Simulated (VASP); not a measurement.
# HCO2 in VASP: notebook

One slab, HCO2, is run at these levels: PBE; tasks: molecular dynamics, single point.

Everything below comes from runs of VASP 6.6.1. Logs are shortened: lines on timing, memory, paths and dates and some standing lists are left out, and cuts for length are marked.

## (1) The structure

The cell holds a slab with vacuum, 16 atoms: a = 5.996 Å, b = 5.676 Å, c = 15.632 Å, α = 90.00°, β = 90.00°, γ = 89.31°.

The cell was built by a generator and needn't be a form met in nature.

## (2) Molecular dynamics, PBE

The input, INCAR:

```
ALGO = Fast
EDIFF = 1E-5
ENCUT = 520
GGA = PE
IBRION = 0
ISIF = 2
ISMEAR = 1
ISYM = 0
LASPH = True
LCHARG = False
LREAL = Auto
LWAVE = False
MDALGO = 2
NELM = 80
NELMIN = 4
NSW = 20
POTIM = 0.5
PREC = Accurate
RANDOM_SEED = 487503 0 0
SIGMA = 0.15
SMASS = 0
TEBEG = 300.0
TEEND = 300.0
```

The input, KPOINTS:

```
k-points
0
Gamma
  3 3 1
```

The input, POSCAR:

```
HCO2
1.0
    5.9964130000      0.0000000000      0.0000000000
    0.0683170000      5.6760070000      0.0000000000
    0.0000000000      0.0000000000     15.6318510000
C O H
4 8 4
Direct
    0.9847740000      0.2968580000      0.1873230000
    0.4955680000      0.9013100000      0.2439440000
    0.9922110000      0.1333610000      0.1008760000
    0.5192880000      0.5587230000      0.0380830000
    0.1114750000      0.1978810000      0.2403120000
    0.6062680000      0.9837430000      0.1862020000
    0.9306170000      0.2466710000      0.0446960000
    0.4084860000      0.4883060000      0.0974720000
    0.8989280000      0.4738030000      0.1722730000
    0.3952060000      0.7035270000      0.2487020000
    0.1304290000      0.9773970000      0.1077830000
    0.6168600000      0.7536590000      0.0391310000
    0.1397570000      0.8674640000      0.0321100000
    0.6137520000      0.8560990000      0.1122650000
    0.9006770000      0.5730740000      0.2498270000
    0.3878470000      0.5864710000      0.1789050000
```

Potentials or basis: VASP PAW PBE potentials, release 64 (C, O, H).

Command:

```console
$ cat potpaw_PBE.64/C/POTCAR potpaw_PBE.64/O/POTCAR potpaw_PBE.64/H/POTCAR > POTCAR
$ mpirun -np 1 vasp_std > vasp.out
```

OUTCAR:

```text
EDIFF = 1E-5
   ENCUT = 520
   GGA = PE
   IBRION = 0
   ISIF = 2
   ISMEAR = 1
   ISYM = 0
   LASPH = True
   LREAL = Auto
   NELM = 80
   NELMIN = 4
   NSW = 20
   POTIM = 0.5
   PREC = Accurate
   TEBEG = 300.0

 ion  position               nearest neighbor table
   1  0.985  0.297  0.187-   9 1.15   5 1.25   3 1.64
   2  0.496  0.901  0.244-   6 1.22  10 1.28
   3  0.992  0.133  0.101-   7 1.15  11 1.21   1 1.64
   4  0.519  0.559  0.038-   8 1.21  12 1.26
   5  0.111  0.198  0.240-   1 1.25
   6  0.606  0.984  0.186-   2 1.22  14 1.36
   7  0.931  0.247  0.045-   3 1.15
   8  0.408  0.488  0.097-   4 1.21  16 1.39
   9  0.899  0.474  0.172-   1 1.15  15 1.34
  10  0.395  0.704  0.249-  16 1.28   2 1.28
  11  0.130  0.977  0.108-   3 1.21  13 1.34
  12  0.617  0.754  0.039-   4 1.26  14 1.28
  13  0.140  0.867  0.032-  11 1.34
  14  0.614  0.856  0.112-  12 1.28   6 1.36
  15  0.901  0.573  0.250-   9 1.34
  16  0.388  0.586  0.179-  10 1.28   8 1.39

IMPORTANT INFORMATION: All symmetrisations will be switched off!
NOSYMM: (Re-)initialisation of all symmetry stuff for point group C_1.

----------------------------------------------------------------------------------------

                                     Primitive cell

  volume of cell :     532.0407

  direct lattice vectors                    reciprocal lattice vectors
     5.996413000  0.000000000  0.000000000     0.166766365 -0.002007217  0.000000000
     0.068317000  5.676007000  0.000000000     0.000000000  0.176180191  0.000000000
     0.000000000  0.000000000 15.631851000     0.000000000  0.000000000  0.063971951

  length of vectors
     5.996413000  5.676418120 15.631851000     0.166778444  0.176180191  0.063971951

  position of ions in fractional coordinates (direct lattice)
     0.984774000  0.296858000  0.187323000
     0.495568000  0.901310000  0.243944000
     0.992211000  0.133361000  0.100876000
     0.519288000  0.558723000  0.038083000
     0.111475000  0.197881000  0.240312000
     0.606268000  0.983743000  0.186202000
[... 8 lines left out ...]
     0.900677000  0.573074000  0.249827000
     0.387847000  0.586471000  0.178905000

  ion indices of the primitive-cell ions
   primitive index   ion index
                 1           1
                 2           2
                 3           3
                 4           4
                 5           5
                 6           6
[... 8 lines left out ...]
                15          15
                16          16

[... 65 lines left out ...]
   EFERMI =   0.00;   METHOD = LEGACY
   ISMEAR =     1;   SIGMA  =   0.15  broadening in eV -4-tet -1-fermi 0-gaus
   EFERMI_NEDOS =   21; number of points for ismear=-14 and -15
   IALGO  =     68    algorithm
   IMIX   =      4    mixing-type and parameters
     AMIX     =   0.40;   BMIX     =  1.00
     AMIX_MAG =   1.60;   BMIX_MAG =  1.00
  volume/ion in A,a.u.               =      33.25       224.40
  Fermi-wavevector in a.u.,A,eV,Ry     =   0.824637  1.558338  9.252319  0.680026
  Thomas-Fermi vector in A             =   1.936357
   LORBIT       =      0    0 simple, 1 ext, 2 COOP (PROOUT), +10 PAW based schemes
   GGA     = PE    functional components
   LHFCALC =     F    Hartree Fock is set to
   AEXX    =    0.0000 exact exchange contribution
   IVDW    =     0    specifies the selected vdW correction
   LEPSILON=     F    determine dielectric tensor
   LRPA    =     F    only Hartree local field effects (RPA)
 molecular dynamics for ions
 non-spin polarized calculation
 RMM-DIIS sequential band-by-band and
 Methfessel and Paxton  Order N= 1 SIGMA  =   0.15
  energy-cutoff  :      520.00
  volume of cell :      532.04
 maximum number of plane-waves:     14343
 NGX is ok and might be reduce to    48
   NGX = 23   NGY = 21   NGZ = 59

--------------------------------------- Ionic step        1  -------------------------------------------

 number of electron      67.9999992 magnetization

 Free energy of the ion-electron system (eV)
  ---------------------------------------------------
  ext. energy  EPLUGINS =         0.00000000
  ---------------------------------------------------
  free energy    TOTEN  =       -96.00087980 eV

  energy without entropy =      -96.00967536  energy(sigma->0) =      -96.00381166

------------------------ aborting loop because EDIFF is reached ----------------------------------------

  FORCE on cell =-STRESS in cart. coord.  units (eV):
  Direction    XX          YY          ZZ          XY          YZ          ZX
  --------------------------------------------------------------------------------------
  -------------------------------------------------------------------------------------
  Total        8.9000529     13.0183148     -1.5939885     -7.7859500    -14.5963657      2.3343525
  in kB       26.8014508     39.2031067     -4.8001068    -23.4464624    -43.9552193      7.0296250
  external PRESSURE =      20.4014836 kB  Pullay stress =       0.0000000 kB
[... 157 lines left out ...]
  ENERGY OF THE ELECTRON-ION-THERMOSTAT SYSTEM (eV)
  ---------------------------------------------------
% ion-electron   TOTEN  =       -96.547511  see above
  kinetic energy EKIN   =         1.115210
  kin. lattice  EKIN_LAT=         0.000000  (temperature  575.17 K)
  nose potential ES     =         0.006523
  nose kinetic   EPS    =         0.003406
  ---------------------------------------------------
  total energy   ETOTAL =       -95.422371 eV

[... ionic steps 4 to 17 ...]

--------------------------------------- Ionic step       18  -------------------------------------------

 number of electron      67.9999996 magnetization

------------------------ aborting loop because EDIFF is reached ----------------------------------------
[... 115 lines left out ...]
--------------------------------------- Ionic step       20  -------------------------------------------

 number of electron      67.9999999 magnetization

 Free energy of the ion-electron system (eV)
  ---------------------------------------------------
  ext. energy  EPLUGINS =         0.00000000
  ---------------------------------------------------
  free energy    TOTEN  =      -101.23341420 eV

  energy without entropy =     -101.24240119  energy(sigma->0) =     -101.23640986

 E-fermi :  -4.3878     XC(G=0):  -3.3192

 val. band max:       -4.4977178478   @ k =  -0.3333   0.3333   0.0000
 cond. band min:      -3.0355862535   @ k =   0.3333  -0.0000   0.0000
 fundamental gap:      1.4621315943
 Fermi energy:        -4.3877819576

 k-point     1 :       0.0000    0.0000    0.0000
  band No.  band energies     occupation
      1     -27.6032      2.00000
      2     -27.3242      2.00000
      3     -27.2124      2.00000
      4     -26.5001      2.00000
      5     -25.4539      2.00000
      6     -25.2551      2.00000
[... 268 lines left out ...]
  ENERGY OF THE ELECTRON-ION-THERMOSTAT SYSTEM (eV)
  ---------------------------------------------------
% ion-electron   TOTEN  =      -101.233414  see above
  kinetic energy EKIN   =         0.125527
  kin. lattice  EKIN_LAT=         0.000000  (temperature   64.74 K)
  nose potential ES     =         3.712579
  nose kinetic   EPS    =         1.991354
  ---------------------------------------------------
  total energy   ETOTAL =       -95.403954 eV
```

OSZICAR:

```text
N       E                     dE             d eps       ncg     rms          rms(c)
[... 186 lines left out ...]
       N       E                     dE             d eps       ncg     rms          rms(c)
DAV:   1    -0.101233248730E+03   -0.35919E-01   -0.10682E-03   526   0.657E-01    0.302E-02
RMM:   2    -0.101233341938E+03   -0.93208E-04   -0.69641E-04   430   0.142E-01    0.161E-02
RMM:   3    -0.101233367326E+03   -0.25387E-04   -0.58569E-05   357   0.434E-02    0.123E-02
RMM:   4    -0.101233380086E+03   -0.12761E-04   -0.17286E-05   272   0.194E-02    0.990E-03
RMM:   5    -0.101233398462E+03   -0.18375E-04   -0.71119E-06   263   0.116E-02    0.273E-03
RMM:   6    -0.101233408665E+03   -0.10203E-04   -0.32941E-06   249   0.683E-03    0.127E-03
RMM:   7    -0.101233414200E+03   -0.55357E-05   -0.12337E-06   154   0.400E-03
     20 T=    65. E= -.95403954E+02 F= -.10123341E+03 E0= -.10123641E+03  EK= 0.12553E+00 SP= 0.37E+01 SK= 0.20E+01
```

Wall time 23 min (1 thread of Intel Xeon Platinum 8488C (Sapphire Rapids), shared host); peak memory 0.74 GiB.

The path:
```tsv
step	potential energy change (eV)	largest force (eV/Å)	pressure (GPa)	volume (Å³)	temperature (K)
1	0.0000	15.5525	2.04	532.04	313
2	-0.1764	14.8808	1.98	532.04	390
3	-0.5466	13.7868	1.85	532.04	575
4	-1.0913	12.3907	1.68	532.04	829
5	-1.7716	10.8524	1.51	532.04	1099
6	-2.5169	9.6631	1.39	532.04	1301
7	-3.2206	8.7658	1.36	532.04	1353
8	-3.7653	7.8234	1.44	532.04	1224
9	-4.0883	6.7400	1.61	532.04	964
10	-4.2474	6.4330	1.79	532.04	684
11	-4.3817	7.7085	1.90	532.04	480
12	-4.5646	6.9969	1.88	532.04	364
13	-4.7513	5.0810	1.75	532.04	294
14	-4.8886	3.8906	1.59	532.04	232
15	-4.9777	3.6902	1.40	532.04	177
16	-5.0435	3.4937	1.22	532.04	136
17	-5.1012	3.3003	1.03	532.04	108
18	-5.1529	3.1047	0.85	532.04	90
19	-5.1964	2.8955	0.70	532.04	76
20	-5.2325	2.6930	0.57	532.04	65
```

Caveat: the k mesh is coarse (spacing up to 0.37 Å⁻¹), so the values aren't converged; the standard files for N, O and F lose accuracy on very short bonds.

## (3) Single point, PBE

The input, INCAR:

```
SYSTEM = HCO2
PREC = Accurate ; ENCUT = 520
EDIFF = 1E-6 ; ISMEAR = 1
SIGMA = 0.15 ; LREAL = Auto
LASPH = .True. ; NELM = 60
ALGO = Fast ; ISIF = 2
LWAVE = .False. ; LCHARG = .True.
GGA = PE ; LELF = .True.
LVHAR = .True. ; NBANDS = 48
```

The input, KPOINTS:

```
Automatic mesh
0
Gamma
  3 3 1
  0 0 0
```

The input, POSCAR:

```
HCO2
1.0
    5.9964130000      0.0000000000      0.0000000000
    0.0683170000      5.6760070000      0.0000000000
    0.0000000000      0.0000000000     15.6318510000
C O H
4 8 4
Direct
    0.9916979057      0.2861189213      0.1878655957
    0.4948444384      0.9009379305      0.2446244530
    0.9917524826      0.1351423633      0.1025746087
    0.5214852205      0.5582394454      0.0355302773
    0.1114972949      0.1992208607      0.2418501174
    0.6075040209      0.9867820811      0.1871663823
    0.9266928796      0.2484413779      0.0445107237
    0.4084967175      0.4910925938      0.0975663727
    0.8955180917      0.4805344673      0.1742718761
    0.3949002291      0.7039994841      0.2481345939
    0.1361279493      0.9692111021      0.1051380927
    0.6126633984      0.7527443148      0.0381521037
    0.1354496903      0.8898475636      0.0453941123
    0.6086130976      0.8491372544      0.1079461415
    0.9000494752      0.5586402554      0.2348487713
    0.3805918429      0.5906893702      0.1770423733
```

Potentials or basis: VASP PAW PBE potentials, release 64 (C, O, H).

Command:

```console
$ cat potpaw_PBE.64/C/POTCAR potpaw_PBE.64/O/POTCAR potpaw_PBE.64/H/POTCAR > POTCAR
$ mpirun -np 1 vasp_std > vasp.out
```

Run time: 4.5 min. Hardware: 1 thread of Intel Xeon Platinum 8488C (Sapphire Rapids), shared host; peak memory 0.54 GiB.

The run converged. Its results:

```yaml
Free_energy: -99.9777 eV
Largest_force: 7.081 eV/Å
Band_gap_on_the_k_mesh: 1.25 eV, indirect (least direct gap 1.26 eV)
```

Forces on the atoms (eV/Å):
```
C    2.060 -6.382 -2.272
C   -0.592 -2.393 -0.876
C    0.105  4.002  3.480
C   -1.078  0.399  2.047
O    0.154  1.248  2.548
O   -0.085  0.014 -0.359
O   -2.026  0.675 -4.821
O   -1.335 -2.004  0.972
O   -1.571  4.361  3.481
O    0.185  0.849 -0.504
O    1.261 -4.406 -2.207
O    2.023  2.648  0.050
H    0.233  0.838  1.711
H   -0.080 -0.263 -1.075
H   -0.119 -0.201 -1.990
H    0.866  0.615 -0.184
```

Levels at points of the mesh, in eV from the valence-band top:
```csv
k point,band 32,band 33,band 34,band 35,band 36,band 37
"(0.00, 0.00, 0.00)",-2.09,-0.53,-0.01,1.26,3.42,4.30
```

Caveat: the standard files for N, O and F lose accuracy on very short bonds.

## (4) Single point, PBE

The input, INCAR:

```
PREC = Accurate
ENCUT = 520
EDIFF = 1E-7
ISMEAR = 1
SIGMA = 0.15
LREAL = Auto
LASPH = True
NELM = 80
ALGO = Fast
ISIF = 2
LWAVE = False
LCHARG = False
GGA = PE
NBANDS = 48
```

The input, KPOINTS:

```
Automatic mesh
0
Gamma
  3 3 1
```

The input, POSCAR:

```
HCO2
1.0
    5.9964130000      0.0000000000      0.0000000000
    0.0683170000      5.6760070000      0.0000000000
    0.0000000000      0.0000000000     15.6318510000
C O H
4 8 4
Direct
    1.0023497796      0.2648645430      0.1873944423
    0.4935136905      0.8964985420      0.2445380269
    0.9914460724      0.1435643050      0.1058152998
    0.5219378054      0.5588558999      0.0343992532
    0.1113987693      0.2023064806      0.2444451396
    0.6083279197      0.9896446569      0.1881393956
    0.9206262789      0.2505469074      0.0423991375
    0.4071701538      0.4914823044      0.0979962002
    0.8898790835      0.4908514031      0.1763846137
    0.3949300364      0.7057891225      0.2473328974
    0.1433211483      0.9575391644      0.1030668089
    0.6106556665      0.7547231707      0.0371698144
    0.1316059995      0.9018410301      0.0466699689
    0.6016153297      0.8363220835      0.0960787049
    0.9018919758      0.5691296716      0.2278236275
    0.3893417140      0.6071590468      0.1738807516
```

Command:

```console
$ cat potpaw_PBE.64/C/POTCAR potpaw_PBE.64/O/POTCAR potpaw_PBE.64/H/POTCAR > POTCAR
$ mpirun -np 1 vasp_std > vasp.out
```

Wall time 5.1 min (1 thread of Intel Xeon Platinum 8488C (Sapphire Rapids), shared host); peak memory 0.54 GiB.

Results (log left out):

- Free energy: -100.8033 eV
- Largest force: 5.228 eV/Å
- Band gap on the k mesh: 1.57 eV, indirect (least direct gap 1.59 eV)

Forces on the atoms (eV/Å):
```
C   -3.050  3.570 -2.299
C    1.172 -0.327 -2.187
C    1.412  0.848 -3.291
C   -2.178 -1.475  2.099
O    2.188 -0.916  4.148
O   -0.901 -0.240  1.277
O   -0.087 -1.708  0.608
O   -0.290 -0.719  0.413
O    0.571 -3.372 -1.841
O   -0.506 -0.166 -0.158
O   -1.447  1.100  1.810
O    2.182  2.602 -1.135
H    0.039 -0.907 -2.140
H    0.022  0.396  0.288
H    0.420  1.564  2.943
H    0.451 -0.250 -0.535
```

Levels at points of the mesh, in eV from the valence-band top:
```csv
k point,band 31,band 32,band 33,band 34,band 35,band 36,band 37,band 38
"(0.00, 0.00, 0.00)",-2.05,-1.89,-0.59,-0.05,1.57,2.60,4.60,4.92
```

Caveat: the standard files for N, O and F lose accuracy on very short bonds. A hybrid or GW would open this gap; PBE tends to underestimate it.

## (5) Single point, PBE

The input, INCAR:

```
ALGO = Fast
EDIFF = 1E-6
ENCUT = 520
GGA = PE
ISIF = 2
ISMEAR = 1
LASPH = True
LCHARG = True
LELF = True
LREAL = Auto
LVHAR = True
LWAVE = False
NBANDS = 48
NELM = 80
PREC = Accurate
SIGMA = 0.15
```

The input, KPOINTS:

```
k-points
0
Gamma
  3 3 1
```

The input, POSCAR:

```
HCO2
1.0
    5.9964130000      0.0000000000      0.0000000000
    0.0683170000      5.6760070000      0.0000000000
    0.0000000000      0.0000000000     15.6318510000
C O H
4 8 4
Direct
    1.0086136259      0.2503936306      0.1862882393
    0.4937722196      0.8918547845      0.2432986343
    0.9927916119      0.1521798687      0.1069624448
    0.5196989092      0.5580266198      0.0345969265
    0.1127412653      0.2044705019      0.2478543968
    0.6080302593      0.9917070222      0.1894881803
    0.9154203075      0.2505784436      0.0408028454
    0.4058567496      0.4910829039      0.0984514886
    0.8855692530      0.4960407906      0.1770986046
    0.3946742829      0.7075252021      0.2465918464
    0.1481648723      0.9495474548      0.1027033843
    0.6108808322      0.7584969504      0.0358193665
    0.1284699989      0.8825889397      0.0237744718
    0.5947921219      0.8329667317      0.0889872863
    0.9088043256      0.6114865609      0.2457499115
    0.4042186095      0.6181810558      0.1680906503
```

Command:

```console
$ cat potpaw_PBE.64/C/POTCAR potpaw_PBE.64/O/POTCAR potpaw_PBE.64/H/POTCAR > POTCAR
$ mpirun -np 1 vasp_std > vasp.out
```

Run time: 4.6 min. Hardware: 1 thread of Intel Xeon Platinum 8488C (Sapphire Rapids), shared host; peak memory 0.54 GiB.

The run converged. Its results:

```
Free energy            : -97.9597 eV
Largest force          : 8.603 eV/Å
Band gap on the k mesh : 1.48 eV, indirect (least direct gap 1.51 eV)
```

Forces on the atoms (eV/Å):
```
C   -2.352  6.743  2.962
C    1.719  0.948 -2.086
C    1.615 -2.470 -8.081
C   -1.425 -1.070  0.846
O    1.151 -1.145  1.991
O   -0.643  0.100  1.350
O    0.696 -1.934  2.674
O    0.186  0.387  0.950
O    1.570  0.199  4.584
O   -1.018 -1.128  0.215
O   -2.715  0.292 -4.836
O    1.485 -0.326 -3.722
H    0.376  1.697  5.016
H   -0.166  2.084  3.372
H   -0.291 -3.192 -4.356
H   -0.187 -1.184 -0.880
```

Levels at points of the mesh, in eV from the valence-band top:
```tsv
k point	band 31	band 32	band 33	band 34	band 35	band 36	band 37	band 38
(0.00, 0.00, 0.00)	-1.98	-1.59	-1.02	-0.06	1.48	1.72	3.53	3.79
```

Caveat: the standard files for N, O and F lose accuracy on very short bonds.
